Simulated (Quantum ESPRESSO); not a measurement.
# BAs, zinc blende or diamond type, strained in the (001) plane: a series in biaxial strain in the plane, part 5 of 6

Wanted: a table for BAs, zinc blende or diamond type, strained in the (001) plane against biaxial strain in the plane, and what can be fitted to it.

Quantum ESPRESSO 7.5; plane-wave DFT, PBE, GBRV ultrasoft pseudopotentials.

So far. Step 6 (Variable-cell relaxation, -3 %):  The last row is no step: it is a fresh SCF in the final cell with a new plane-wave basis, -0 meV from the row before.

**9. Relaxing cell and ions, 3 %**

Contents of m7.relax.in:

```
&control
  prefix = 'm7.relax'
  outdir = './out'
  pseudo_dir = './pseudo'
  nstep = 40
  forc_conv_thr = 0.001
  calculation = 'vc-relax'
/
&system
  ibrav = 0
  nat = 4
  ntyp = 2
  ecutwfc = 50
  ecutrho = 250
  occupations = 'fixed'
/
&electrons
  conv_thr = 1e-10
  mixing_beta = 0.6
  electron_maxstep = 120
/
&ions
/
&cell
  cell_dofree = 'z'
  press_conv_thr = 0.3
/
ATOMIC_SPECIES
  B   10.8100  b_pbe_v1.4.uspp.F.UPF
  As  74.9216  as_pbe_v1.uspp.F.UPF
CELL_PARAMETERS angstrom
  3.50974970867000 0.00000000000000 0.00000000000000
  0.00000000000000 3.50974970867000 0.00000000000000
  0.00000000000000 0.00000000000000 4.81829167200000
ATOMIC_POSITIONS crystal
  B   0.000000000000 0.000000000000 0.000000000000
  As  0.500000000000 0.000000000000 0.250000321600
  B   0.500000000000 0.500000000000 0.500000000000
  As  0.000000000000 0.500000000000 0.749999678400
K_POINTS automatic
  8 8 6 0 0 0
```

On the command line:

```sh
$ OMP_NUM_THREADS=1 mpirun -n 4 pw.x -nk 4 -in m7.relax.in > m7.relax.out
```

Output:

```text
[banner, memory and clock lines left out]
Program PWSCF v.7.5 starts
[...]
Message from routine setup:
[...]
number of electrons       =        16.00
     number of Kohn-Sham states=            8
     kinetic-energy cutoff     =      50.0000  Ry
     charge density cutoff     =     250.0000  Ry
[...]
number of k points=    60
[...]
Dense  grid:    26801 G-vectors     FFT dimensions: (  36,  36,  45)
[...]
Starting wfcs are   16 randomized atomic wfcs
[...]
estimated scf accuracy    <       0.22462714 Ry
[...]
estimated scf accuracy    <       0.01771523 Ry
[...]
estimated scf accuracy    <       0.00313967 Ry
[...]
estimated scf accuracy    <       0.00157113 Ry
[...]
estimated scf accuracy    <       0.00161722 Ry
[...]
estimated scf accuracy    <       0.00025439 Ry
[...]
estimated scf accuracy    <       0.00001975 Ry
[...]
estimated scf accuracy    <       0.00003398 Ry
[...]
estimated scf accuracy    <       0.00001607 Ry
[...]
estimated scf accuracy    <       0.00001012 Ry
[...]
estimated scf accuracy    <       0.00000224 Ry
[...]
estimated scf accuracy    <       0.00000006 Ry
[...]
estimated scf accuracy    <       0.00000002 Ry
[...]
estimated scf accuracy    <       0.00000008 Ry
[...]
estimated scf accuracy    <       0.00000012 Ry
[...]
estimated scf accuracy    <          4.4E-09 Ry
[...]
estimated scf accuracy    <          2.2E-10 Ry
[...]
estimated scf accuracy    <          4.8E-10 Ry
[...]
highest occupied level (ev):     7.7147
!    total energy              =     -93.32760161 Ry
     estimated scf accuracy    <          8.1E-11 Ry
[...]
one-electron contribution =      11.75468624 Ry
     hartree contribution      =       2.65450233 Ry
     xc contribution           =     -68.98182916 Ry
     ewald contribution        =     -38.75496102 Ry
     convergence has been achieved in  19 iterations
[...]
Total force =     0.000001     Total SCF correction =     0.000000
[...]
estimated scf accuracy    <       0.00001215 Ry
[...]
estimated scf accuracy    <       0.00000061 Ry
[...]
estimated scf accuracy    <       0.00000013 Ry
[...]
estimated scf accuracy    <       0.00000007 Ry
[...]
estimated scf accuracy    <       0.00000002 Ry
[...]
estimated scf accuracy    <       0.00000003 Ry
[...]
estimated scf accuracy    <          2.2E-09 Ry
[...]
highest occupied level (ev):     7.8181
!    total energy              =     -93.32800785 Ry
     estimated scf accuracy    <          6.2E-11 Ry
[...]
one-electron contribution =      11.85535289 Ry
     hartree contribution      =       2.64232329 Ry
     xc contribution           =     -68.99628631 Ry
     ewald contribution        =     -38.82939772 Ry
     convergence has been achieved in   8 iterations
[...]
Total force =     0.000001     Total SCF correction =     0.000000
[...]
estimated scf accuracy    <       0.00001452 Ry
[...]
estimated scf accuracy    <       0.00000072 Ry
[...]
estimated scf accuracy    <       0.00000016 Ry
[...]
estimated scf accuracy    <       0.00000009 Ry
[...]
estimated scf accuracy    <       0.00000004 Ry
[...]
estimated scf accuracy    <       0.00000005 Ry
[...]
estimated scf accuracy    <          8.7E-09 Ry
[...]
estimated scf accuracy    <          5.3E-10 Ry
[...]
estimated scf accuracy    <          4.5E-09 Ry
[...]
estimated scf accuracy    <          1.8E-09 Ry
[...]
estimated scf accuracy    <          2.0E-11 Ry
[...]
estimated scf accuracy    <          7.2E-12 Ry
[...]
highest occupied level (ev):     7.9327
!    total energy              =     -93.32823369 Ry
     estimated scf accuracy    <          2.4E-13 Ry
[...]
one-electron contribution =      11.96777276 Ry
     hartree contribution      =       2.62858561 Ry
     xc contribution           =     -69.01227455 Ry
     ewald contribution        =     -38.91231752 Ry
     convergence has been achieved in  13 iterations
[...]
Total force =     0.000001     Total SCF correction =     0.000000
[...]
estimated scf accuracy    <       0.00000326 Ry
[...]
estimated scf accuracy    <       0.00000019 Ry
[...]
estimated scf accuracy    <       0.00000003 Ry
[...]
estimated scf accuracy    <       0.00000002 Ry
[...]
estimated scf accuracy    <          5.3E-09 Ry
[...]
estimated scf accuracy    <          5.7E-10 Ry
[...]
estimated scf accuracy    <          1.2E-10 Ry
[...]
estimated scf accuracy    <          1.9E-10 Ry
[...]
estimated scf accuracy    <          7.8E-10 Ry
[...]
estimated scf accuracy    <          2.8E-09 Ry
[...]
estimated scf accuracy    <          1.7E-10 Ry
[...]
estimated scf accuracy    <          2.9E-12 Ry
[...]
estimated scf accuracy    <          3.6E-12 Ry
[...]
highest occupied level (ev):     7.9867
!    total energy              =     -93.32825895 Ry
     estimated scf accuracy    <          4.6E-13 Ry
[...]
one-electron contribution =      12.02095908 Ry
     hartree contribution      =       2.62204002 Ry
     xc contribution           =     -69.01977988 Ry
     ewald contribution        =     -38.95147816 Ry
     convergence has been achieved in  14 iterations
[...]
Total force =     0.000000     Total SCF correction =     0.000000
[...]
number of electrons       =        16.00
     number of Kohn-Sham states=            8
     kinetic-energy cutoff     =      50.0000  Ry
     charge density cutoff     =     250.0000  Ry
[...]
number of k points=    60
[...]
Dense  grid:    26385 G-vectors     FFT dimensions: (  36,  36,  45)
[...]
Starting wfcs are   16 randomized atomic wfcs
[...]
estimated scf accuracy    <       0.25198966 Ry
[...]
estimated scf accuracy    <       0.02847711 Ry
[...]
estimated scf accuracy    <       0.00302846 Ry
[...]
estimated scf accuracy    <       0.00157572 Ry
[...]
estimated scf accuracy    <       0.00006846 Ry
[...]
estimated scf accuracy    <       0.00007828 Ry
[...]
estimated scf accuracy    <       0.00000114 Ry
[...]
estimated scf accuracy    <       0.00000005 Ry
[...]
estimated scf accuracy    <          5.2E-09 Ry
[...]
estimated scf accuracy    <          3.3E-10 Ry
[...]
estimated scf accuracy    <          1.7E-09 Ry
[...]
estimated scf accuracy    <          1.2E-10 Ry
[...]
estimated scf accuracy    <          6.7E-12 Ry
[...]
estimated scf accuracy    <          1.3E-11 Ry
[...]
highest occupied level (ev):     7.9867
!    total energy              =     -93.32823562 Ry
     estimated scf accuracy    <          8.5E-13 Ry
[...]
one-electron contribution =      12.02109678 Ry
     hartree contribution      =       2.62204130 Ry
     xc contribution           =     -69.01989553 Ry
     ewald contribution        =     -38.95147816 Ry
     convergence has been achieved in  15 iterations
[...]
Total force =     0.000000     Total SCF correction =     0.000000
[...]
```

It took 53 s on 4 MPI ranks of Intel Xeon Platinum 8259CL at 2.50GHz (Skylake/Cascade Lake), shared host; peak memory 0.37 GiB; 3.5 min of CPU time.

Step by step:

```csv
step,energy less that of the first step (eV),largest force (eV/Å),volume (Å³)
1,0.0000,0.0000,59.35
2,-0.0055,0.0000,59.02
3,-0.0086,0.0000,58.66
4,-0.0089,0.0000,58.49
5,-0.0086,0.0000,58.49
```

```csv
"conventional cell, symmetrised",before,after,change
a (Å),3.510,3.510,+0.0 %
b (Å),3.510,3.510,+0.0 %
c (Å),4.818,4.748,-1.5 %
volume (Å³/atom),14.84,14.62,-1.5 %
```

Final coordinates:

```xyz
4
Lattice="3.5097 0.0000 0.0000 0.0000 3.5097 0.0000 0.0000 0.0000 4.7478" Properties=species:S:1:pos:R:3 pbc="T T T"
B     0.0000    0.0000    0.0000
As    1.7549    0.0000    1.1870
B     1.7549    1.7549    2.3739
As    0.0000    1.7549    3.5609
```

 The last row is no step: it is a fresh SCF in the final cell with a new plane-wave basis, +0 meV from the row before.

Read from the output:

| Property | Result |
| --- | --- |
| free energy | -1269.7953 eV |
| valence top, on the run's zero | 7.987 eV |

**10. Self-consistent run, 3 %**

Contents of m7.scf.in:

```
&control
  prefix = 'm7.scf'
  outdir = './out'
  pseudo_dir = './pseudo'
  calculation = 'scf'
  tprnfor = .true.
/
&system
  ibrav = 0
  nat = 4
  ntyp = 2
  ecutwfc = 40
  ecutrho = 200
  occupations = 'fixed'
  nbnd = 12
/
&electrons
  conv_thr = 1e-09
  mixing_beta = 0.6
  electron_maxstep = 120
/
ATOMIC_SPECIES
  B   10.8100  b_pbe_v1.4.uspp.F.UPF
  As  74.9216  as_pbe_v1.uspp.F.UPF
CELL_PARAMETERS angstrom
  3.50974970900000 0.00000000000000 0.00000000000000
  0.00000000000000 3.50974970900000 0.00000000000000
  0.00000000000000 0.00000000000000 4.74784571900000
ATOMIC_POSITIONS crystal
  B   0.000000000000 0.000000000000 0.000000000000
  As  0.500000000000 0.000000000000 0.250000678500
  B   0.500000000000 0.500000000000 0.500000000000
  As  0.000000000000 0.500000000000 0.749999321500
K_POINTS automatic
  8 8 6 0 0 0
```

On the command line:

```sh
$ OMP_NUM_THREADS=1 mpirun -n 4 pw.x -nk 4 -in m7.scf.in > m7.scf.out
```

Output:

```text
[banner, memory and clock lines left out]
Program PWSCF v.7.5 starts
[...]
Message from routine setup:
[...]
number of electrons       =        16.00
     number of Kohn-Sham states=           12
     kinetic-energy cutoff     =      40.0000  Ry
     charge density cutoff     =     200.0000  Ry
[...]
number of k points=    60
[...]
Dense  grid:    18745 G-vectors     FFT dimensions: (  30,  30,  45)
[...]
Starting wfcs are   16 randomized atomic wfcs
[...]
estimated scf accuracy    <       0.23960883 Ry
[...]
estimated scf accuracy    <       0.03055454 Ry
[...]
estimated scf accuracy    <       0.00199588 Ry
[...]
estimated scf accuracy    <       0.00042091 Ry
[...]
estimated scf accuracy    <       0.00001488 Ry
[...]
estimated scf accuracy    <       0.00000321 Ry
[...]
estimated scf accuracy    <       0.00000017 Ry
[...]
estimated scf accuracy    <          7.9E-09 Ry
[...]
highest occupied, lowest unoccupied level (ev):     7.9873    8.6263
!    total energy              =     -93.32795115 Ry
     estimated scf accuracy    <          3.5E-10 Ry
[...]
one-electron contribution =      12.02343515 Ry
     hartree contribution      =       2.62205061 Ry
     xc contribution           =     -69.02195873 Ry
     ewald contribution        =     -38.95147817 Ry
     convergence has been achieved in   9 iterations
[...]
Total force =     0.000001     Total SCF correction =     0.000002
[...]
```

Run time: 8.1 s. Hardware: 4 MPI ranks; peak memory 0.31 GiB; 32 s of CPU time.

This step gave:

- free energy: -1269.7915 eV
- conduction bottom, on the run's zero: 8.626 eV
- gap by band count: 0.6390 eV

**11. Complex bands with pwcond.x, 3 %**

Contents of m7.cbs.in:

```
&inputcond
  outdir = './out'
  prefixl = 'm7.scf'
  band_file = 'm7.cbs'
  ikind = 0
  ewind = 4.0
  epsproj = 1e-05
  nz1 = 7
  energy0 = 3.5
  denergy = -0.1
/
3
  0.00000000 0.00000000 1.00000000
  0.50000000 0.00000000 1.00000000
  0.50000000 0.50000000 1.00000000
46
```

On the command line:

```sh
$ OMP_NUM_THREADS=1 mpirun -n 4 pwcond.x -in m7.cbs.in > m7.cbs.out
```

Output:

```text
[banner, memory and clock lines left out]
Program PWCOND v.7.5 starts
[citation notice left out]

[...]
./out/m7.scf.save/

     IMPORTANT: XC functional enforced from input :
     Exchange-correlation= PBE
                           (   1   4   3   4   0   0   0)
     Any further DFT definition will be discarded
     Please, verify this is what you really want

     Reading collected, re-writing distributed wavefunctions

===== INPUT FILE containing the left lead =====

     GEOMETRY:

     lattice parameter (alat)  =       6.6325  a.u.
[...]
-0.1113812  -0.0000000   3.4000000
  -0.1113812  -0.0000000   3.4000000
  -0.4128345   0.0000000   3.4000000
[... further energies and points left out ...]
---  E-Ef =   -0.9000000  k =    0.5000000   0.5000000
---  ie =         45  ik =          3
 Nchannels of the left tip =            0
 Right moving states:
   k1(2pi/a)   k2(2pi/a)   E-Ef (eV)
 Left moving states:
   k1(2pi/a)   k2(2pi/a)   E-Ef (eV)

---  E-Ef =   -1.0000000  k =    0.5000000   0.5000000
---  ie =         46  ik =          3
 Nchannels of the left tip =            0
 Right moving states:
   k1(2pi/a)   k2(2pi/a)   E-Ef (eV)
 Left moving states:
   k1(2pi/a)   k2(2pi/a)   E-Ef (eV)

[...]
```

Wall time 1.9 min (4 MPI ranks); peak memory 0.28 GiB; 7.7 min of CPU time.

K across = (0, 0) in the cell's reciprocal vectors; values within 0.0025 1/Å of each other count once, columns are sorted by size at each energy, a dash where no further value was kept. Im kz of the slowest decaying states against energy, zero at the highest filled level of the SCF mesh:

```csv
energy (eV),decay 1 (Å⁻¹),decay 2 (Å⁻¹),decay 3 (Å⁻¹)
-1.00,0.657,1.64,1.89
-0.90,0.636,1.63,1.89
-0.80,0.616,1.62,1.88
-0.60,0.571,1.61,1.86
-0.50,0.548,1.60,1.85
-0.40,0.524,1.59,1.85
-0.30,0.079,0.498,1.59
-0.10,0.135,0.442,1.57
0.00,0.013,0.153,0.411
0.10,0.072,0.168,0.377
0.20,0.099,0.181,0.339
0.30,0.119,0.191,0.297
0.50,0.15,0.185,0.208
0.60,0.084,0.161,0.214
0.70,0.172,0.219,1.51
0.80,0.181,0.223,1.50
0.90,0.189,0.227,1.50
1.10,0.202,0.231,1.48
1.20,0.207,0.231,1.47
1.30,0.212,0.231,1.47
1.40,0.216,0.231,1.46
1.60,0.222,0.227,1.44
1.70,0.224,1.43,1.68
1.80,0.22,0.227,1.43
1.90,0.216,0.228,1.42
2.00,0.21,0.229,1.41
2.20,0.196,0.23,1.39
2.30,0.187,0.231,1.39
2.40,0.177,0.231,1.38
2.50,0.166,0.232,1.37
2.60,0.153,0.234,1.36
2.80,0.051,0.118,0.243
2.90,0.091,0.251,1.34
3.00,0.057,0.107,0.262
3.10,0.111,0.275,1.32
3.30,0.099,0.3,1.30
3.40,0.084,0.312,1.29
3.50,0.058,0.323,1.29
```

(Continued in part 6 of 6.)

[Logs are printed without paths, hosts, clocks, repeated set-up lines and the standing remarks that a program may print on its own settings, such as how far it seeks lower states.]

[Hosts, paths, dates, database ids (printed as entryN), source tags and the programs' standing remarks are cut or masked in the printed files.]

[Maps of the electrostatic potential energy from the unnamed code leave out the sawtooth potential of an applied field or a dipole correction, so their vacuum need not be flat; planar profiles and work functions include it.]
